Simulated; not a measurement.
Theory: DFT PBE, scalar-relativistic, plane waves, PAW. All cells share a 420 eV cutoff and Γ-centred k meshes spaced about 0.3 Å⁻¹ or finer (0.25 for metals, 2π included). No spin polarisation in the final relaxations.

These are static total energies at zero pressure. All come from trial cells, and lower structures may exist.

Question: Order these relaxed structures of Hf₂Br by energy, lowest first, with the energy over the lowest of them.
A.

```
CELL_PARAMETERS angstrom
3.34391 0.00000 0.00000
-1.67196 2.89591 0.00000
0.00000 0.00000 15.78191
ATOMIC_POSITIONS crystal
Hf 0.66667 0.33333 0.23407
Hf 0.33333 0.66667 0.08124
Hf 0.33333 0.66667 0.76593
Hf 0.66667 0.33333 0.91876
Br 0.33333 0.66667 0.35920
Br 0.66667 0.33333 0.64080
```

B.

```
CELL_PARAMETERS angstrom
3.37091 0.00000 0.00000
-1.68545 2.91929 0.00000
0.00000 0.00000 13.62054
ATOMIC_POSITIONS crystal
Hf 0.33333 0.66667 0.41783
Hf 0.33333 0.66667 0.08217
Hf 0.66667 0.33333 0.91783
Hf 0.66667 0.33333 0.58217
Br 0.00000 0.00000 0.25000
Br 0.00000 0.00000 0.75000
```

C.

```
CELL_PARAMETERS angstrom
3.35802 0.00000 0.00000
-1.67901 2.90813 0.00000
0.00000 0.00000 15.83351
ATOMIC_POSITIONS crystal
Hf 0.00000 0.00000 0.23433
Hf 0.33333 0.66667 0.08384
Hf 0.00000 0.00000 0.76567
Hf 0.66667 0.33333 0.91616
Br 0.66667 0.33333 0.35786
Br 0.33333 0.66667 0.64214
```

Answer: C (0 meV/atom), A (27 meV/atom), B (297 meV/atom). Forms: C P-3m1; A P-3m1; B P6_3/mmc. Counting Br atoms around Hf (those within 1.25 times the shortest such distance or 1.15 times the sum of covalent radii; a plus sign parts nearer from farther groups; the shortest distance is added where it exceeds 1.18 times the sum of covalent radii; a slash parts the counts of unlike sites): C has Hf 3/3+3 from 4.8 Å; A has Hf 1 from 4.4 Å/3; B has Hf 3.

Weakly bound directions are ill-defined at this level, which has no dispersion term (P-3m1 at 25.8 Å³/atom, P-3m1 at 25.5 Å³/atom), and this can change margins and order among such cells. Spin–orbit coupling, which can matter for Hf, is left out. Cells relaxed within their symmetry can be saddle points. Some candidate types were left out of the draw beforehand, so a known form may be missing.

Cost: 6 of the runs behind this (PBE cell relaxation; inputs of 6 atoms) needed 82 s to 6.6 min of wall time each (median 3 min), on one thread of Intel Xeon at 2.5 GHz (Skylake/Cascade Lake). Launch command: `dft run input.yaml --threads 1 --pin off --max-ram 2560MiB --backend cpu --events-out ev --progress --plain --runs-dir out`. The hosts were shared, and the program was a development build.
